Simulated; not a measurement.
The cell is zincblende LaBi; cell and atoms were relaxed with r2SCAN. The symmetry is F-43m (No. 216, cubic); a = 7.388 Å in the conventional setting, 50.41 Å³ an atom. Around La lie 4 Bi at 3.20 Å; around Bi lie 4 La at 3.20 Å.

```cif
data_structure
_symmetry_space_group_name_H-M 'F-43m'
_symmetry_Int_Tables_number 216
_cell_length_a 7.3880
_cell_length_b 7.3880
_cell_length_c 7.3880
_cell_angle_alpha 90.000
_cell_angle_beta 90.000
_cell_angle_gamma 90.000
_cell_volume 403.26
loop_
_atom_site_label
_atom_site_type_symbol
_atom_site_symmetry_multiplicity
_atom_site_Wyckoff_symbol
_atom_site_fract_x
_atom_site_fract_y
_atom_site_fract_z
_atom_site_occupancy
La1 La 4 a 0.00000 0.00000 0.00000 1
Bi1 Bi 4 d 0.25000 0.25000 0.75000 1
```

5 runs of the program on this cell differ in the functional (and in the settings that go with it). Levels are in eV from each run's valence top; v1 is the last filled band, c1 the first empty one.

Run A, mean stress -0.2 GPa (compression positive):
```
point     v2     v1    c1    c2
    Γ  -1.00  -1.00  2.96  4.03
    X  -0.01  -0.01  2.61  4.21
    U  -0.49  -0.20  2.64  4.09
```

Run B, mean stress +0.2 GPa (compression positive):
```
point     v2     v1    c1    c2
    Γ  -0.89  -0.89  1.26  1.94
    X  -0.02  -0.02  1.28  1.88
    U  -0.46  -0.20  1.29  1.89
```

Run C, mean stress -2.0 GPa (compression positive):
```
point     v2     v1    c1    c2
    Γ  -0.90  -0.90  1.13  1.84
    X  -0.02  -0.02  1.22  1.79
    U  -0.48  -0.21  1.24  1.80
```

Run D, mean stress 0.0 GPa (compression positive):
```
point     v2     v1    c1    c2
    Γ  -0.92  -0.92  1.68  2.42
    X  -0.02  -0.02  1.53  2.33
    U  -0.45  -0.20  1.54  2.36
```

Run E, mean stress -0.1 GPa (compression positive):
```
point     v2     v1    c1    c2
    Γ  -0.96  -0.96  2.08  3.07
    X  -0.01  -0.01  1.79  3.24
    U  -0.50  -0.20  1.83  3.16
```

Question: Match the runs to LDA, PBE, r2SCAN, HSE06, r2SCAN0.

Answer: A is r2SCAN0, B is PBE, C is LDA, D is r2SCAN, E is HSE06. In order of the gap: LDA 1.13, PBE 1.23, r2SCAN 1.48, HSE06 1.74, r2SCAN0 2.55 eV.

Spin-unpolarised throughout. Whether this structure exists isn't addressed.

Spin-orbit coupling is left out; in compounds of Pb, Bi, Tl or Hg it can lower a gap by up to about 1 eV, split its edges or invert the bands.

The stress of a hybrid is loosely converged in these runs.

The meshes of the hybrids are coarse, so their gaps aren't converged to the digits shown.

Wall-clock times with 2 atoms in the input: LDA single point, 2.2 s; PBE band structure, 4.3 s; r2SCAN single point, 5.9 s; PBE relaxation, 13 s; r2SCAN relaxation, 16 s; HSE06 single point, 72 s; r2SCAN0 single point, 92 s. They ran on 2 threads of Arm Neoverse V1. Launch command: `dft run input.yaml --threads 2 --pin off --max-ram 2211MiB --backend cpu --events-out ev --progress --plain --runs-dir out`. The times give a sense of scale, and aren't a controlled comparison. The hosts were shared, and the program was a development build.
